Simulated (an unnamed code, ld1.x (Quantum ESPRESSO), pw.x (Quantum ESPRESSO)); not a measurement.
# Equation-of-state test of one RRKJ potential (lithium (Li))

ld1.x (Quantum ESPRESSO) 7.5 input, shortened:

```
&input
   title='Li', zed=3., rel=1, dft='PBE', iswitch=3,
   config='[He] 2s1 2p0 3d-2'
 /
 &inputp
   pseudotype=2, tm=.false., rho0=0.02, lloc=0,
   nlcc=.false.
 /
3
2P  2  1   0.00   0.00  4.20  4.20  0.0
3D  3  2  -2.00   0.25  3.60  3.60  0.0
2S  1  0   1.00   0.00  3.50  3.50  0.0
 &test
   configts(1)='2s1 2p0'
 /
```

Atomic tests: cutoffs needed: 6 Ry and 6 Ry (the cutoffs (Ry, on a coarse ladder) from which the occupation-weighted sum of valence levels, in a spherical-Bessel basis at the reference potential, stays within 10 and 1 mRy of its value at 400 Ry); ghost test: no extra level below or beside the all-electron valence levels (p, d, s, f tested) (spherical-Bessel basis up to 400 Ry, 20 bohr box); largest excitation error: +4.4 meV (all-electron minus pseudo) for 2s0.5 2p0, out of 2 test configurations.

Crystal test: bcc Li in pw.x 7.5, no spin, 13³ k-points, Fermi–Dirac smearing 0.01 Ry, cutoffs 35/140 Ry. The reference is all-electron LAPW (unnamed code) with the same functional, mesh and smearing; V0 and B0 come from Birch–Murnaghan fits to the pressures at five volumes. Errors are pseudo minus all-electron; Δ is the rms difference of the E(V) curves that follow from these fits, minima aligned, over ±6 % about the mean V0. Mesh and smearing are coarse, so the numbers serve the comparison and aren't converged zero-temperature values; the lattice is a test structure that the element need not adopt.

```csv
V (Å³/atom),P all-electron (GPa),P pseudo (GPa)
19.352,0.71,-0.78
19.862,0.30,-1.04
20.371,-0.05,-1.29
20.880,-0.38,-1.50
21.390,-0.67,-1.70
```

All-electron: a0 = 3.436 Å (V0 = 20.29 Å³/atom), B0 = 13.8 GPa.

Pseudopotential: mean pressure error (GPa): -1.24. The pressure does not cross zero within the volumes sampled, so no fit is given. The largest radius (4.20 bohr) exceeds half the bond length (2.82 bohr), so the spheres overlap, which is one possible source of error among others. This is a poor potential for the solid. The atomic tests give no hint of an error of this size, and its cause was not traced.

At the middle volume, how do free energy and pressure move when the wave cutoff is lowered (ecutrho kept at four times it)?

```csv
cutoff (Ry),shift of F (meV/atom),shift of P (GPa)
16,+0.1,+0.00
21,+0.0,-0.00
28,+0.0,+0.00
```

Input at the middle volume:

```
&control
  calculation='scf', prefix='x', pseudo_dir='./', outdir='./tmp', tstress=.true., disk_io='none'
/
&system
  ibrav=0, nat=1, ntyp=1, ecutwfc=35, ecutrho=140, nbnd=7,
  occupations='smearing', smearing='fd', degauss=0.01
/
&electrons
  conv_thr=1e-09, mixing_beta=0.4, electron_maxstep=70
/
ATOMIC_SPECIES
Li 1.0 Li.UPF
CELL_PARAMETERS angstrom
  -1.72048458 1.72048458 1.72048458
  1.72048458 -1.72048458 1.72048458
  1.72048458 1.72048458 -1.72048458
ATOMIC_POSITIONS crystal
Li 0.0000 0.0000 0.0000
K_POINTS automatic
13 13 13 0 0 0
```

```bash
pw.x < Li.scf.in > Li.scf.out
```

Lines of the output:

```
Message from routine setup:
     using ibrav=0 with symmetry is DISCOURAGED, use correct ibrav instead
     lattice parameter (alat)  =       5.6313  a.u.
     unit-cell volume          =     137.4703 (a.u.)^3
     number of electrons       =         1.00
     number of Kohn-Sham states=            7
     kinetic-energy cutoff     =      35.0000  Ry
     charge density cutoff     =     140.0000  Ry
     scf convergence threshold =      1.0E-09
     Exchange-correlation= PBE
     number of k points=    84  Fermi-Dirac smearing, width (Ry)=  0.0100
     iteration #  1     ecut=    35.00 Ry     beta= 0.40
     total energy              =      -0.52592710 Ry
     estimated scf accuracy    <       0.00036547 Ry
     iteration #  2     ecut=    35.00 Ry     beta= 0.40
     total energy              =      -0.52615592 Ry
     estimated scf accuracy    <       0.00013794 Ry
     iteration #  3     ecut=    35.00 Ry     beta= 0.40
     total energy              =      -0.52617888 Ry
     estimated scf accuracy    <       0.00000014 Ry
     iteration #  4     ecut=    35.00 Ry     beta= 0.40
     total energy              =      -0.52617910 Ry
     estimated scf accuracy    <       0.00000003 Ry
     iteration #  5     ecut=    35.00 Ry     beta= 0.40
     the Fermi energy is     0.3941 ev
!    total energy              =      -0.52617913 Ry
     estimated scf accuracy    <          4.8E-10 Ry
     smearing contrib. (-TS)   =      -0.00215992 Ry
     The total energy is F=E-TS. E is the sum of the following terms:
     one-electron contribution =       0.39435390 Ry
     hartree contribution      =       0.00119276 Ry
     xc contribution           =      -0.35989808 Ry
     ewald contribution        =      -0.55966780 Ry
     convergence has been achieved in   5 iterations
          total   stress  (Ry/bohr**3)                   (kbar)     P=      -12.87
     Message from routine punch:
     Nothing written, as per user request (disk_io='none')
```

The run at the middle volume (84 k-points, 5 iterations) took about 2.4 s on one core of a shared host (Neoverse-V2, 96 threads, 742 GiB, load 43).
